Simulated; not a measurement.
# Pt(110) / 3 layers Ir(110) / Pt(110): resistance against film thickness

Wanted: interface resistance and thickness dependence for Pt(110) / 3 layers Ir(110) / Pt(110).

Main program and level: unnamed code; plane-wave DFT, LDA, PAW files; ballistic transport by layer matching (Landauer), zero bias.

### Step 1. The starting structure

The cell holds 15 atoms: 12 Pt and 3 Ir. Cell: a = 2.773 Å, b = 3.922 Å, c = 20.682 Å, α = 84.6°, β = 86.2°, γ = 90.0°. It derives from Pt and Ir. Regions: lead, 12 atoms (12 Pt); films, 3 atoms (3 Ir). The structure is stacked along c, and the current runs across the ab planes.

Structure file:

```cif
data_structure
_symmetry_space_group_name_H-M 'P 1'
_symmetry_Int_Tables_number 1
_cell_length_a 2.7731
_cell_length_b 3.9218
_cell_length_c 20.6817
_cell_angle_alpha 84.559
_cell_angle_beta 86.156
_cell_angle_gamma 90.000
_cell_volume 223.41
loop_
_atom_site_label
_atom_site_type_symbol
_atom_site_fract_x
_atom_site_fract_y
_atom_site_fract_z
_atom_site_occupancy
Pt1 Pt 0.98313 0.98313 0.03375 1
Pt2 Pt 0.44938 0.44938 0.10125 1
Pt3 Pt 0.91563 0.91563 0.16875 1
Pt4 Pt 0.38188 0.38188 0.23625 1
Pt5 Pt 0.84813 0.84813 0.30375 1
Pt6 Pt 0.31438 0.31438 0.37125 1
Ir7 Ir 0.78167 0.78167 0.43667 1
Ir8 Ir 0.25000 0.25000 0.50000 1
Ir9 Ir 0.71833 0.71833 0.56333 1
Pt10 Pt 0.18562 0.18562 0.62875 1
Pt11 Pt 0.65187 0.65187 0.69625 1
Pt12 Pt 0.11812 0.11812 0.76375 1
Pt13 Pt 0.58437 0.58437 0.83125 1
Pt14 Pt 0.05062 0.05062 0.89875 1
Pt15 Pt 0.51687 0.51687 0.96625 1
```

### Step 2. With 3 layers

The film is laid into the lead at the lead's in-plane lattice, and the cell closes on the lead's own image. The mesh across the current, 26×18, is finer than the density's, because channels open and close sharply across the zone. Energies from -1 to 1 eV in steps of 0.036 eV cover the slope of the Fermi function at 300 K, so the program can form a conductance.

input.yaml

```yaml
crystal:
  lattice:
    - [2.7731313745, 0.0, 0.0]
    - [0.0, 3.9218, 0.0]
    - [1.3865656872, 1.9609, 20.5417604522]
  atoms:
    - { symbol: Pt, position: [0.9831250383, 0.9831250383, 0.0337499235] }
    - { symbol: Pt, position: [0.4493751148, 0.4493751148, 0.1012497705] }
    - { symbol: Pt, position: [0.9156251913, 0.9156251913, 0.1687496175] }
    - { symbol: Pt, position: [0.3818752678, 0.3818752678, 0.2362494644] }
    - { symbol: Pt, position: [0.8481253443, 0.8481253443, 0.3037493114] }
    - { symbol: Pt, position: [0.3143754208, 0.3143754208, 0.3712491584] }
    - { symbol: Ir, position: [0.7816669727, 0.7816669727, 0.4366660546] }
    - { symbol: Ir, position: [0.25, 0.25, 0.5] }
    - { symbol: Ir, position: [0.7183330273, 0.7183330273, 0.5633339454] }
    - { symbol: Pt, position: [0.1856245792, 0.1856245792, 0.6287508416] }
    - { symbol: Pt, position: [0.6518746557, 0.6518746557, 0.6962506886] }
    - { symbol: Pt, position: [0.1181247322, 0.1181247322, 0.7637505356] }
    - { symbol: Pt, position: [0.5843748087, 0.5843748087, 0.8312503825] }
    - { symbol: Pt, position: [0.0506248852, 0.0506248852, 0.8987502295] }
    - { symbol: Pt, position: [0.5168749617, 0.5168749617, 0.9662500765] }
kpoints:
  mp_grid: { grid: [14, 10, 2] }
hamiltonian:
  xc: lda
scf:
  occupations: { method: fermi_dirac, width: 0.1 }
output:
  transmission: { leads: [[0, 1]], kmesh: [26, 18], e_range: [-1.0, 1.0], de: 0.036 }
  write_potential: true
  write_density: true
  volumetric_format: npy
  elf: true
```

The run is started by

```sh
> dft run input.yaml --threads 4 --pin off --max-ram 8192MiB --backend cpu --events-out ev --progress --plain --runs-dir out
```

Numbers of over 12 decimals in the logs are rounded to 6 here.

The log of the run:

```text
Warning: crystal.symmetry: narrowed to the stabiliser of the k-point mesh — unitary ops 8 → 2; excluded 6 operations that carry a point of the 14×10×2 mesh (shift [0, 0, 0]) off the mesh (the run samples exactly the mesh kpoints.mp_grid names, as under crystal.symmetry.detect: false, and its converged state has the mesh's symmetry, not the crystal's; ε∞, the Born charges and the force constants of a linear response (`dielectric:` by the response, `phonons.method: dfpt`) are averaged over those of the crystal's operations that the state keeps within a tolerance, where `mesh_tensors`, `unaveraged_element` or `gamma_mean_max_change_ev_ang2` stands beside them; [rest of the remark cut]
Engine: dft, aarch64-unknown-linux-gnu
Pseudopotentials: kind: paw
Pseudopotential: Pt, paw, valence charge 18, recommended cutoff 420 eV (normal), Pt.paw
Pseudopotential: Ir, paw, valence charge 17, recommended cutoff 420 eV (normal), Ir.paw
Functional definition: SPW92
  exchange = slater_x
  correlation = pw_c
Crystal: 15 atoms, lattice volume = 223.405 Å³
Basis set: ecut = 420 eV, 4375 PW (Γ)
Bands: 161, of which v1, the nominal top of the filled ones, is band 134 counted from 1 (133 counted from 0)
Symmetry: 2 space group operations
k-points: 144 of 280
Non-local potential: Pt, projectors of the file, l = 0: 3, l = 1: 2, l = 2: 2, l = 3: 1
Non-local potential: Ir, projectors of the file, l = 0: 3, l = 1: 2, l = 2: 2, l = 3: 1
PAW form: soft (Blöchl's): semilocal exchange-correlation on the pseudo side does not see the compensation charge
PAW frozen core: Pt, regenerated for the run's functional, and the local potential with it (the file was generated under x = pbe(κ = 0.804, μ = 0.219515), c = pbe(β = 0.066725))
PAW frozen core: Ir, regenerated for the run's functional, and the local potential with it (the file was generated under x = pbe(κ = 0.804, μ = 0.219515), c = pbe(β = 0.066725))
PAW one-centre angular grid: Pt, 590 points (default); XC on 64 Gauss nodes
PAW one-centre angular grid: Ir, 590 points (default); XC on 64 Gauss nodes
Initial density: superposition of atomic densities (neutral atoms: chi_scale 0, normalization atom), corrected by the library's trained network
Initial wavefunctions: pseudopotential atomic-orbital guess
Functional: x = slater, c = lda
SCF iter   1: F=—  HF=-181930.158139 eV  |F-HF|=—  |Δ(HF+E_count)|=         —  Δρ=1.12e-2  dr2=6.78e0  ethr=1.77e-3  ⟨swp⟩=5.2  Hψ=77649  notcnv=0  defer=1119
preconditioner: auto → Kerker (q_TF=auto, 2.811 Å⁻¹)  [metal: Δε(μ)=0.001 eV  Ē_g=8.502 eV  σ=0.100 eV  W_gap=0.00  n_scr=82 (ndim 8)  ℏωp=30.1 eV  f_vac=0.000  D(μ)=20.64/eV (n_scr^D=260)]
SCF iter   2: F=—  HF=-181930.130785 eV  |F-HF|=—  |Δ(HF+E_count)|=   2.74e-2  Δρ=5.89e-3  dr2=2.51e0  ethr=1.77e-3  ⟨swp⟩=1.0  Hψ=26784  notcnv=0  defer=1116
SCF iter   3: F=—  HF=-181930.112887 eV  |F-HF|=—  |Δ(HF+E_count)|=   1.79e-2  Δρ=8.78e-4  dr2=1.13e-1  ethr=9.41e-4  ⟨swp⟩=1.0  Hψ=21726  notcnv=0  defer=1185
SCF iter   4: F=—  HF=-181930.111045 eV  |F-HF|=—  |Δ(HF+E_count)|=   1.84e-3  Δρ=2.65e-4  dr2=6.21e-3  ethr=4.22e-5  ⟨swp⟩=1.0  Hψ=21726  notcnv=0  defer=1185
SCF iter   5: F=—  HF=-181930.110952 eV  |F-HF|=—  |Δ(HF+E_count)|=   9.29e-5  Δρ=6.72e-5  dr2=2.42e-5  ethr=2.33e-6  ⟨swp⟩=1.0  Hψ=21726  notcnv=0  defer=1185
SCF iter   6: F=—  HF=-181930.111346 eV  |F-HF|=—  |Δ(HF+E_count)|=   3.94e-4  Δρ=1.66e-5  dr2=1.55e-6  ethr=9.05e-9  ⟨swp⟩=1.9  Hψ=27225  notcnv=0  defer=1193
SCF iter   7: F=—  HF=-181930.111346 eV  |F-HF|=—  |Δ(HF+E_count)|=   1.75e-7  Δρ=3.68e-6  dr2=4.49e-7  ethr=3.75e-11  ⟨swp⟩=8.5  Hψ=69020  notcnv=0
SCF iter   8: F=-181930.111346 eV  HF=-181930.111346 eV  |F-HF|=3.80e-8  |Δ(HF+E_count)|=   9.60e-9  Δρ=1.04e-6  dr2=3.89e-8  ethr=3.75e-11  ⟨swp⟩=1.0  Hψ=45486  notcnv=0
SCF 1 converged in 8 iterations: F = -181930.111346 eV  dr2 = 3.89e-8
  greatest PAW one-centre occupation: 1.000 electrons in one spin orbital (limit 2), on the Ir atom at site 7 (counted from 0), in its partial waves of l = 0
transmission: 1040 of 10384 steps passed
transmission: 2080 of 10384 steps passed
[...]
transmission: 10384 of 10384 steps passed
SCF converged after 8 iterations
Free energy (F): -181930.111346 eV
Harris-Foulkes:  -181930.111346 eV  (|F-HF|=3.80e-8)
Internal energy: -181929.410520 eV  (E = F + TS)
E sigma→0 (E₀):  -181929.760933 eV
Entropy (-TS):   -0.700826 eV (-46.722 meV/atom)
Fermi energy:    23.533342 eV
--- Per-component energies (eV) ---
  E_band       = -1891.590170
  E_kinetic    = 9532.520724
  E_local      = -20835.126693  (includes V_loc(G=0)·N_el)
  E_nonlocal   = 2720.965254
  E_hartree    = 7738.733351
  E_xc         = -3926.262946
  E_vxc        = -4535.568938  (∫ρ·V_xc dr)
  E_paw        = -136990.811258  (= ΣΔE_a)
  E_vpaw       = -4251.849197  (= ΣTr[D̂ρ^β])
  E_aug_tail   = 0.002274  (compensation charges beyond the density's cutoff)
  E_ewald      = -40176.232467
  E_core_change = 6.801240  (= ΣΔE_core)
  E_smearing   = -0.700826  (= −TS)
  E_closure    = 0.000000  (closes the sum)
  Σ components = -181930.111346   (vs F -181930.111346, Δ=0.00e0)
--- Band table (eV; the first three rows and the last of 144) ---
  k-point 0: bands = [... 130 lower, 22.9073, 23.0137, 23.1710, 23.4032, 23.4176, 23.6268, 23.6962, 23.8126, ... 23 higher]
  k-point 1: bands = [... 130 lower, 23.0127, 23.1364, 23.1688, 23.2419, 23.3406, 23.3601, 23.8313, 23.8451, ... 23 higher]
  k-point 2: bands = [... 130 lower, 22.8429, 23.0783, 23.1600, 23.1976, 23.3048, 23.5309, 23.7255, 23.7679, ... 23 higher]
  k-point 143: bands = [... 130 lower, 23.7042, 23.7914, 23.8419, 24.1735, 24.3111, 24.4061, 24.5949, 24.6837, ... 23 higher]
--- Transmission ---
  basis      : 93 plane waves across, 44 finite elements along
  points     : 236, standing for a mesh of 26 x 18
  filling    : by the input's occupations and mesh, since the crystals that have channels conduct as metals do. If one of these is a semiconductor, that mesh has misplaced its level
  energies   : 56 from -1.000000 to 0.980000 eV about the Fermi level, 0.036000 eV apart; the leads are filled to 0.000000 eV, and channels, transmission and decay are at 0.008000 eV
  crystal 0  : Pt2, at the sites [0, 1], period 2.7731 Å, over 16.64 Å; its Hamiltonian steps by up to 18.4 meV
    offset         : up to 0.0000 Å between an atom of the period and one for which it stands
    filled         : 4.9 meV over the level at which it is neutral
    channels       : 3.017094e0 a spin
    conductance    : 2.1402e15 S/m² at 300 K; may be off by some 0.0 % by where its bands' edges are placed, 4.0 % from the k-mesh, 0.6 % from the distance to neutral
    slowest decay  : 0.0257 /Å at (0.3462, 0.5000)
  junction   : crystal 0 to crystal 0, -0.00 to 17.77 Å
    transmission   : 1.658297e0 a spin
    conductance    : 1.2005e15 S/m² at 300 K (1.2208e15 on every other point, 1.1938e15 on every other energy)
    error estimate : 0.6 % from the energy spacing and 0.6 % from band edges of the leads and from resonances (wavevectors taken as independent; lower de), 4.1 % from the k-mesh, 20.3 % from the steps of its leads' Hamiltonians or their offsets (lay more layers), 0.8 % from the distance to neutral
    resistance     : 3.6582e-4 Ω µm² beyond half of each lead's own
```

It took 24 min on 4 threads of Arm Neoverse V1, shared host; peak memory 3.3 GiB.

The column dr2 measures how far the density is from self-consistency, as an energy; F and HF (Harris–Foulkes) agree once it is small.

This step gave:

| Item | Value |
| --- | --- |
| free energy | -181930.1113 eV |
| energy at zero smearing | -181929.7609 eV |
| Fermi energy | 23.53 eV |
| cell area | 10.88 Å² |
| step of the lead's potential | 18.4 meV |
| ballistic conductance of the lead | 2.14e15 S/m² |
| estimated errors of the lead's conductance | 0, 4, 0.6 % (band edges, k-mesh, distance from neutral) |
| lead conductance per cell | 3.004 G₀ |
| conductance of the junction | 1.20e15 S/m² |
| junction conductance per cell | 1.685 G₀ |
| estimated errors of the junction's conductance | 0.6, 0.6, 4.1, 20.3, 0.8 % (energy step, band edges, k-mesh, leads' steps, distance from neutral) |
| area resistance that the stack adds (contact term taken off, spin by spin) | 0.3658 fΩ m² |

Per spin. The transmission, zone mean by energy, zero at the Fermi level:

| energy (eV) | transmission, zone mean |
| --- | --- |
| -1.000 | 2.03 |
| -0.892 | 2.05 |
| -0.820 | 2.03 |
| -0.712 | 2.02 |
| -0.640 | 2.04 |
| -0.532 | 2.05 |
| -0.424 | 2.09 |
| -0.352 | 2.09 |
| -0.244 | 2.12 |
| -0.136 | 1.99 |
| -0.064 | 1.85 |
| 0.008 | 1.66 |
| 0.044 | 1.56 |
| 0.116 | 1.38 |
| 0.224 | 1.26 |
| 0.332 | 1.03 |
| 0.404 | 0.967 |
| 0.512 | 0.886 |
| 0.620 | 0.940 |
| 0.692 | 0.943 |
| 0.800 | 1.00 |
| 0.872 | 1.04 |
| 0.980 | 1.12 |

Per spin. Table of open channels, zone mean, lead by energy, zero at the Fermi level:

| energy (eV) | open channels, zone mean, lead |
| --- | --- |
| -1.000 | 2.71 |
| -0.892 | 2.76 |
| -0.820 | 2.79 |
| -0.712 | 2.77 |
| -0.640 | 2.87 |
| -0.532 | 2.93 |
| -0.424 | 3.07 |
| -0.352 | 3.12 |
| -0.244 | 3.32 |
| -0.136 | 3.34 |
| -0.064 | 3.20 |
| 0.008 | 3.02 |
| 0.044 | 2.86 |
| 0.116 | 2.29 |
| 0.224 | 1.92 |
| 0.332 | 1.64 |
| 0.404 | 1.63 |
| 0.512 | 1.15 |
| 0.620 | 1.19 |
| 0.692 | 1.19 |
| 0.800 | 1.22 |
| 0.872 | 1.23 |
| 0.980 | 1.25 |

Transmission over k1 and k2. At 0.0080 eV from the Fermi level.

Ten even steps from '0' (0.00) to '9' (3.23):
```
43353324444453544444233533
65354332265557555622334535
56124445533478743355444216
34434556654389834566554344
44645455544459544455545464
44664556333446443336554664
43485664455458545544665843
76385765556678766555675836
99754666666688866666664579
76385765556678766555675836
43485664455458545544665843
44664556333446443336554664
44645455544459544455545464
34434556654389834566554344
56124445533478743355444216
65354332265557555622334535
43353324444453544444233533
43000665344336334435660003
```
Columns: k1 (b1) from -0.5 to 0.462; rows upwards: k2 (b2) from -0.5 to 0.444.

Open channels over k1 and k2. At 0.0080 eV from the Fermi level.

Ten even steps from '0' (0.00) to '9' (6.00):
```
95663113336666666333113665
96663333566666666653333666
99366366655366635566636639
33356666663166613666666533
33655666633656563366665563
33665566333335333336655663
33365553333335333333555633
66365555333355533335555636
96665555333356533335555666
66365555333355533335555636
33365553333335333333555633
33665566333335333336655663
33655666633656563366665563
33356666663166613666666533
99366366655366635566636639
96663333566666666653333666
95663113336666666333113665
66530333333666663333330356
```
Columns: k1 (b1) from -0.5 to 0.462; rows upwards: k2 (b2) from -0.5 to 0.444.

Valence density in the cb plane at fractional x = 0.186, with atoms of Ir and Pt within 0.2 Å of it. It is the smooth field of the valence electrons, not physical close to the nuclei.

Ten even steps from '0' (0 e/Å³) to '9' (11 e/Å³), each cell a mean:
```
24310000221000000000000000000000000000000012
01100000110000000000000000000000000000000000
00000000000000000000000000000000000000000000
00000000000000000000000000000000000000000000
00001210000011000000100000000000000000000000
00001210000144200003531000122000000000000000
00000110000134200015862000376300024520000111
00000000000011100003552000477410048961001365
12100000000000000000110000245200037961001599
34310000110000000000000000001000013420000376
```
Columns run along c (16.0 Å, from fractional 0.02 to 0.79 of the cell), rows up along b (3.9 Å). Atoms in or near the plane, at fractional coordinates: Ir at (0.50, 0.25), Pt at (0.63, 0.19), Pt at (0.76, 0.12).

Electrostatic potential energy in the cb plane at fractional x = 0.186, with atoms of Ir and Pt within 0.2 Å of it. With pseudopotentials it is smooth inside the atoms' cores, unlike the true potential.

Ten even steps from '0' (-48 eV) to '9' (26 eV), each cell a mean:
```
32379997446999987899999999999999998889999755
75689998657999987799999889999999999999999999
99999999889999998899999989999999999999999999
99998889999988999999999999999999999999999999
99986468999755799997678999988999999999999999
99985458998521489973126998644699987789999999
99997678999621489961003897200379851148998756
88999999999865789973014897200269720005997201
54689999889999999997557998521479830005996100
31379998668999999999999999876799973247997300
```
Columns run along c (16.0 Å, from fractional 0.02 to 0.79 of the cell; values clipped at the 3rd and 97th percentile), rows up along b (3.9 Å). Atoms in or near the plane, at fractional coordinates: Ir at (0.50, 0.25), Pt at (0.63, 0.19), Pt at (0.76, 0.12).

ELF in the cb plane at fractional x = 0.186, with atoms of Ir and Pt within 0.2 Å of it. It is the smooth field of the valence electrons, not physical close to the nuclei.

Ten even steps from '0' (0.14) to '9' (0.68), each cell a mean:
```
78742124664210133321112222222222223322212366
45432113454210133321012222100122221111211122
22222222222211222221012222100123310001221100
11122322222222222222122222211223210001221000
10135553112355322223442223222222221111221100
10135663112688632237874222577422224422212221
21123442112578732249996333899732258962122455
22222222212345422237986333977943379994224799
55422122222222222223553222699723369995225999
78742113443211222222222222244322237863223799
```
Columns run along c (16.0 Å, from fractional 0.02 to 0.79 of the cell), rows up along b (3.9 Å). Atoms in or near the plane, at fractional coordinates: Ir at (0.50, 0.25), Pt at (0.63, 0.19), Pt at (0.76, 0.12).

The lead's potential steps by 18 meV from period to period, small in itself. The program estimates the junction's conductance to 4.1 % from the k-mesh, 0.8 % from the leads' distance from neutral and 20 % from their steps; more lead layers would test the latter.

By hand: 1/G − 1/G_lead = 1/1.200 − 1/2.140 = 0.366 fΩ m² with G in 10¹⁵ S/m².

(Part 1 of 3 ends here.)

[Logs are printed without paths, hosts, clocks, repeated set-up lines and the standing remarks that a program may print on its own settings, such as how far it seeks lower states.]

[Hosts, paths, dates, database ids (printed as entryN), source tags and the programs' standing remarks are cut or masked in the printed files.]
